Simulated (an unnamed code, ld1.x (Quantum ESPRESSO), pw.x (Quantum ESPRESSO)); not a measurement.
**From atom to crystal: TM potential for Ru**

```
Element                 : Ru
Generator               : ld1.x (Quantum ESPRESSO) 7.5
Type                    : norm-conserving Troullier–Martins (Kleinman–Bylander form)
Functional              : LDA (PW92)
Relativity              : scalar-relativistic
Frozen core             : [Kr]
Valence charge          : 8
Reference configuration : 4d7 5s1 5p0
Partial waves           : 5s (bound): rc 2.30 bohr; 5p (bound, empty): rc 2.55 bohr; 4d (bound): rc 1.80 bohr
Local potential         : the d channel
Core correction         : none
```

Crystal test: fcc Ru in pw.x 7.5, no spin, 15³ k-points, Fermi–Dirac smearing 0.01 Ry, cutoffs 75/300 Ry. The reference is all-electron LAPW (unnamed code) with the same functional, mesh and smearing; V0 and B0 come from Birch–Murnaghan fits to the pressures at five volumes. Errors are pseudo minus all-electron; Δ is the rms difference of the E(V) curves that follow from these fits, minima aligned, over ±6 % about the mean V0. Mesh and smearing are coarse, so the numbers serve the comparison and aren't converged zero-temperature values; the lattice is a test structure that the element need not adopt.

All-electron: a0 = 3.748 Å (V0 = 13.16 Å³/atom), B0 = 357.6 GPa.

**Question.** How far does the potential miss the all-electron equation of state?

**Answer.** mean pressure error (GPa): +26.86. The pressure does not cross zero within the volumes sampled, so no fit is given. This is a poor potential for the solid. Note: ghost states, extra bound levels that the all-electron valence spectrum of the same l lacks: s at -90.4 eV, p at -23.0 eV. A true bound ghost makes a file unfit for plane-wave use.

```json
{"V (Å³/atom)": "12.471", "P all-electron (GPa)": "21.99", "P pseudo (GPa)": "49.11"}
{"V (Å³/atom)": "12.799", "P all-electron (GPa)": "10.74", "P pseudo (GPa)": "37.97"}
{"V (Å³/atom)": "13.127", "P all-electron (GPa)": "0.99", "P pseudo (GPa)": "28.06"}
{"V (Å³/atom)": "13.455", "P all-electron (GPa)": "-7.45", "P pseudo (GPa)": "19.26"}
{"V (Å³/atom)": "13.783", "P all-electron (GPa)": "-14.75", "P pseudo (GPa)": "11.43"}
```

**Question.** At the middle volume, how do free energy and pressure move when the wave cutoff is lowered (ecutrho kept at four times it)?

**Answer.**

```json
{"cutoff (Ry)": "34", "shift of F (meV/atom)": "+690.0", "shift of P (GPa)": "-37.71"}
{"cutoff (Ry)": "45", "shift of F (meV/atom)": "+116.4", "shift of P (GPa)": "-2.29"}
{"cutoff (Ry)": "60", "shift of F (meV/atom)": "+60.2", "shift of P (GPa)": "-1.02"}
```

The run at the middle volume (120 k-points, 17 iterations) took about 30 s on one core of a shared host (Neoverse-V1, 32 threads, 247 GiB, load 16).
